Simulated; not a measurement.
**CoSi4Ru3 (I4/mmm) at 3 levels of theory**

One geometry, relaxed with PBE; plane waves with PAW potentials, scalar-relativistic. Collinear spin, ending at 0.8 μB a primitive cell. Gaps are the least over mesh and band path; pressure is positive in compression.

```cif
data_structure
_symmetry_space_group_name_H-M 'P 1'
_symmetry_Int_Tables_number 1
_cell_length_a 6.4782
_cell_length_b 6.4782
_cell_length_c 6.4782
_cell_angle_alpha 142.840
_cell_angle_beta 142.840
_cell_angle_gamma 53.565
_cell_volume 98.56
loop_
_atom_site_label
_atom_site_type_symbol
_atom_site_fract_x
_atom_site_fract_y
_atom_site_fract_z
_atom_site_occupancy
Co1 Co 0.00000 0.00000 0.00000 1
Si1 Si 0.12252 0.62252 0.50000 1
Si2 Si 0.62252 0.12252 0.50000 1
Si3 Si 0.87748 0.37748 0.50000 1
Si4 Si 0.37748 0.87748 0.50000 1
Ru1 Ru 0.50000 0.50000 0.00000 1
Ru2 Ru 0.75094 0.75094 0.00000 1
Ru3 Ru 0.24906 0.24906 0.00000 1
```

```tsv
level	cutoff (eV)	k mesh	gap (eV)	pressure (GPa)	largest moment (μB)
PBE	420	12×12×12	0	0.0	0.64
```

Task: What comes out on the same cell with r2SCAN, LDA?

Result:
```csv
level,cutoff (eV),k mesh,gap (eV),pressure (GPa),largest moment (μB)
r2SCAN,500,12×12×12,0,-5.8,1.07
LDA,420,12×12×12,0,-11.6,0.31
```

The state reached may not be the lowest one.

It was reached by relaxing an invented guess, and it needn't be the stable form of this composition.

Timing: 4 of the runs behind this (inputs of 8 atoms) took 3.2 to 7.9 min of wall time each, on 4 threads of Intel Xeon at 2.5 GHz (Skylake/Cascade Lake). Of these: LDA single point, 4.6 min; PBE cell relaxation, 6.9 min; r2SCAN single point, 7.9 min. Each time covers all that its run computed. The hosts were shared, so the times are rough. The program was a development build.
